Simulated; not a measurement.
**Electric field gradients in Ga₂Se₃ at a changed volume**

The cell is a COD entry, relaxed with PBE at fixed cell and then changed (volume scaled by 1.02, ions relaxed).

```yaml
crystal:
  lattice:
    - [3.35205, -5.86358, 0.00000]
    - [3.35205, 5.86358, 0.00000]
    - [-2.08503, 0.00000, 6.37163]
  atoms:
    - { symbol: Ga, position: [0.21807, 0.72177, 0.99488] }
    - { symbol: Ga, position: [0.72177, 0.21807, 0.49488] }
    - { symbol: Ga, position: [0.58609, 0.41484, 0.99837] }
    - { symbol: Ga, position: [0.41484, 0.58609, 0.49837] }
    - { symbol: Se, position: [0.62146, 0.09708, 0.10690] }
    - { symbol: Se, position: [0.09708, 0.62146, 0.60690] }
    - { symbol: Se, position: [0.25257, 0.40876, 0.11299] }
    - { symbol: Se, position: [0.40876, 0.25257, 0.61299] }
    - { symbol: Se, position: [0.95119, 0.78778, 0.13927] }
    - { symbol: Se, position: [0.78778, 0.95119, 0.63927] }
```

Sites (sets of like atoms) are named by element and the number of their first atom in this list.

Level of theory: DFT, PBE, plane waves and PAW, scalar-relativistic, 420 eV cutoff, Γ-centred 8×8×7 k-points, Fermi–Dirac smearing 0.02 eV.

V_zz is the principal component of the electric field gradient with the largest magnitude, η = (V_xx − V_yy)/V_zz and C_Q = eQV_zz/h. Directions are in the Cartesian axes of the cell vectors above, for the atom listed; none is given where the gradient is under 0.02 or η is above 0.95.

```json
{"site": "Ga1", "first atom": "1", "first shell": "4 Se at 2.37–2.49 Å", "V_zz (10²¹ V/m²)": "-4.50", "η": "0.36", "direction of V_zz (x, y, z)": "-0.41 0.83 0.38"}
{"site": "Ga3", "first atom": "3", "first shell": "4 Se at 2.36–2.48 Å", "V_zz (10²¹ V/m²)": "-5.08", "η": "0.18", "direction of V_zz (x, y, z)": "0.92 -0.05 0.38"}
{"site": "Se5", "first atom": "5", "first shell": "3 Ga at 2.48–2.49 Å", "V_zz (10²¹ V/m²)": "-18.12", "η": "0.08", "direction of V_zz (x, y, z)": "-0.46 0.85 0.26"}
{"site": "Se7", "first atom": "7", "first shell": "3 Ga at 2.47–2.48 Å", "V_zz (10²¹ V/m²)": "-16.54", "η": "0.04", "direction of V_zz (x, y, z)": "0.96 0.03 0.28"}
{"site": "Se9", "first atom": "9", "first shell": "2 Ga at 2.36–2.37 Å, angle 103°", "V_zz (10²¹ V/m²)": "-33.9", "η": "0.38", "direction of V_zz (x, y, z)": "-0.32 -0.53 0.79"}
```

At Ga1 and Ga3 V_zz points along its shortest bond, to Se (within 4°) in each case. At Se5 and Se7 V_zz stands upright on the plane through its three neighbours (within 5°) in each case. At Se9 V_zz stands upright on the plane of its two bonds (within 1°).

The relaxation (3 steps) took 2 min of wall time (7.6 min of CPU time) and 2.6 GiB at its peak, on 4 threads of AMD EPYC 9R14 (Zen 4) (x86_64; 16 cores open to the job, memory cap 8.0 GiB, no GPU), a shared host with a load of 0.1 a core.
